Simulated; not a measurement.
# Notes on RhO2

```
CELL_PARAMETERS angstrom
4.52002 0.00000 0.00000
0.00000 4.52002 0.00000
0.00000 0.00000 2.97124
ATOMIC_POSITIONS crystal
Rh 0.00000 0.00000 0.00000
Rh 0.50000 0.50000 0.50000
O 0.30400 0.30400 0.00000
O 0.69600 0.69600 0.00000
O 0.80400 0.19600 0.50000
O 0.19600 0.80400 0.50000
```

The numbers come from plane-wave PAW DFT: PBE, collinear spin, 420 eV, 5×5×8 Γ-centred k points, fermi-dirac occupations (width 0.0461 eV). Nothing was relaxed.

The state carries no moments; the state need not be the lowest.

Q: Is it stable against the elements?

A: -0.76 eV an atom against the elements' usual phases (free molecules for gases, crystals otherwise, with no correction for O₂ or N₂), so it is bound against them; other compounds may still compete. Relaxing would lower it.

Q: Which element gives electrons and which takes them?

A: Bader charges in e: Rh +1.64, O -0.82. In the mean Rh gives up most and O takes most.

Q: Describe some of the short contacts.

A: Rh–O at 1.94 Å: least valence density 0.89 e/Å³ and ELF 0.23 there. These are pseudo-fields; inside the PAW spheres they differ from the all-electron ones.

Q: What happens at the Fermi level?

A: It is a metal, with about 3.9 states/eV a cell as the mean within 0.25 eV of the Fermi level, mostly Rh d (49 %) and O p (49 %).

Q: Is the cell too large or too small?

A: The pressure is 15.4 GPa (compression positive), so with the atoms held at these fractions the cell would first expand. The principal stresses 9.9, 9.9, 26.4 GPa differ, so its shape would change too.

Q: Where is the largest force?

A: The largest is on O3 (and as large on other atoms): 0.18 eV/Å, components (-0.13, -0.13, 0.00). It makes 0° with the line to a nearest neighbour, Rh1 at 1.94 Å, pointing towards it.

Origin: a known structure type with other elements, at an estimated volume, so it need not be a known compound. Caveats: atoms or cell far from equilibrium.

Run time: the run behind this (6 atoms in its input) took 39 s of wall time on one thread (processor not recorded). The program was a development build.
